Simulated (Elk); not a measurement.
## Turning relativity up and down in Ga (bcc type)

```yaml
crystal:
  lattice:
    - [-1.68099, 1.68099, 1.68099]
    - [1.68099, -1.68099, 1.68099]
    - [1.68099, 1.68099, -1.68099]
  atoms:
    - { symbol: Ga, position: [0.00000, 0.00000, 0.00000] }
```

This is a prototype cell at a chosen volume, and whether it is the ground state is a separate question.

Computed with Elk 11.2.3 (with local patches); functional LDA, scalar-relativistic. Settings: a Γ-centred 16×16×16 k mesh, Fermi–Dirac smearing of 0.082 eV, R·Kmax = 7.5, lmax = 8, sphere radii Ga 2.60 bohr, no spin polarisation. Methods: all-electron APW+lo with Dirac cores.

Elk's basis wasn't converged run by run.

The speed of light is multiplied by the factor in the first column at a fixed cell: 100 is the non-relativistic limit, and factors under 1 make relativity stronger than in nature. Core levels are depths below the Fermi level (valence top where gapped); d and s states are counted within 12 eV under the Fermi level.

```csv
c/c0,"N(EF), interpolated DOS (states/eV/atom)",Ga 3s (eV),Ga 3p splitting (eV),filled s in the sphere (e),"sphere electrons − Z, Ga"
0.75,?,146.8,6.67,?,-1.014
0.9,0.40,144.0,4.53,1.23,?
1,0.40,142.8,3.64,1.22,-1.033
5,0.42,138.2,0.14,1.17,-1.057
100,0.42,138.1,0.00,1.17,-1.058
```

Give the missing entry: row "0.75", column "filled s in the sphere (e)".

1.25.

What belongs in the row "0.75", column "N(EF), interpolated DOS (states/eV/atom)"?

0.39.

What belongs in the row "0.9", column "sphere electrons − Z, Ga"?

-1.028.

Time and hardware: 5 timed runs behind this needed 20 to 21 s of wall time each (median 21 s), on one thread of Arm Neoverse N1. Launch command: `OMP_NUM_THREADS=1 elk`. The hosts were shared with other jobs.
